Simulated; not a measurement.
Molecular dynamics on a 2×2×1 supercell (16 atoms) of GeSe (wurtzite), relaxed with r2SCAN. Forces come from r2SCAN in a plane-wave code: a Langevin thermostat at fixed volume, 300 K, steps of 1.5 fs. Spin polarisation is off, nuclei are classical, and the run is far too short for thermal averages. The structure comes from a prototype and may be hypothetical.

```yaml
crystal:
  lattice:
    - [9.5181691911, 0.0, 0.0]
    - [-4.7590845956, 8.242976317, 0.0]
    - [0.0, 0.0, 5.8306805689]
  atoms:
    - { symbol: Ge, position: [0.1666666667, 0.3333333333, -0.0317964607] }
    - { symbol: Ge, position: [0.3333333333, 0.1666666667, 0.4682035393] }
    - { symbol: Se, position: [0.1666666667, 0.3333333333, 0.4067964607] }
    - { symbol: Se, position: [0.3333333333, 0.1666666667, 0.9067964607] }
    - { symbol: Ge, position: [0.1666666667, 0.8333333333, -0.0317964607] }
    - { symbol: Ge, position: [0.3333333333, 0.6666666667, 0.4682035393] }
    - { symbol: Se, position: [0.1666666667, 0.8333333333, 0.4067964607] }
    - { symbol: Se, position: [0.3333333333, 0.6666666667, 0.9067964607] }
    - { symbol: Ge, position: [0.6666666667, 0.3333333333, -0.0317964607] }
    - { symbol: Ge, position: [0.8333333333, 0.1666666667, 0.4682035393] }
    - { symbol: Se, position: [0.6666666667, 0.3333333333, 0.4067964607] }
    - { symbol: Se, position: [0.8333333333, 0.1666666667, 0.9067964607] }
    - { symbol: Ge, position: [0.6666666667, 0.8333333333, -0.0317964607] }
    - { symbol: Ge, position: [0.8333333333, 0.6666666667, 0.4682035393] }
    - { symbol: Se, position: [0.6666666667, 0.8333333333, 0.4067964607] }
    - { symbol: Se, position: [0.8333333333, 0.6666666667, 0.9067964607] }
kpoints:
  mp_grid: { grid: [3, 3, 2] }
hamiltonian:
  xc: r2scan
scf:
  occupations: { method: fermi_dirac, width: 0.026 }
md:
  ensemble: nvt_langevin
  temperature: 300
  timestep: 1.5
  n_steps: 30
  initial_velocities: maxwell_boltzmann
  seed: 4175
```

Run as `dft run input.yaml --threads 4 --pin off --max-ram 3686MiB --backend cpu --events-out ev --progress --plain --runs-dir out`. It ended after 7.6 min on 4 threads of Arm Neoverse V1 (shared host), load about 1.0 per core; peak host memory 2.9 GiB.

```tsv
step	t (fs)	T (K)	free energy F from step 0 (meV/atom)	kinetic energy (meV/atom)	largest force (eV/Å)
0	0	281	0.0	36.4	0.19
1	1.5	288	0.1	37.3	0.21
2	3	266	0.2	34.4	0.23
3	4.5	247	0.3	31.9	0.25
4	6	268	0.5	34.7	0.27
5	7.5	286	0.7	36.9	0.28
6	9	281	1.0	36.3	0.30
7	10.5	280	1.3	36.2	0.32
8	12	257	1.6	33.3	0.34
9	13.5	266	2.0	34.3	0.36
10	15	260	2.5	33.6	0.38
11	16.5	241	3.0	31.2	0.41
```

The temperature goes from 281 K to 241 K in 16.5 fs. By the last step the atoms have moved 0.05 Å in the root mean square, the drift of the whole cell taken out, 0.08 Å at most. The job's limit cut the run after 11 of 30 steps.

Positions (Å) and forces (eV/Å) at step 11:
```
Ge  -0.017   2.783  -0.230    -0.010  -0.107   0.392
Ge   2.410   1.384   2.753    -0.056  -0.079   0.071
Se  -0.004   2.753   2.362    -0.016   0.135  -0.226
Se   2.414   1.344   5.283    -0.001   0.037  -0.134
Ge  -2.377   6.862  -0.191    -0.017   0.064   0.190
Ge   0.012   5.481   2.734    -0.081  -0.073   0.160
Se  -2.393   6.878   2.353    -0.047   0.060  -0.118
Se  -0.012   5.496   5.303     0.031  -0.081  -0.275
Ge   4.761   2.794  -0.164     0.037  -0.233   0.061
Ge   7.126   1.424   2.787     0.082  -0.102  -0.007
Se   4.794   2.722   2.363    -0.024   0.136  -0.011
Se   7.118   1.349   5.312     0.041   0.152  -0.172
Ge   2.432   6.813  -0.199    -0.122   0.100   0.173
Ge   4.706   5.553   2.696     0.095  -0.102   0.327
Se   2.366   6.852   2.343     0.094  -0.024  -0.048
Se   4.746   5.502   5.316    -0.007   0.118  -0.383
```
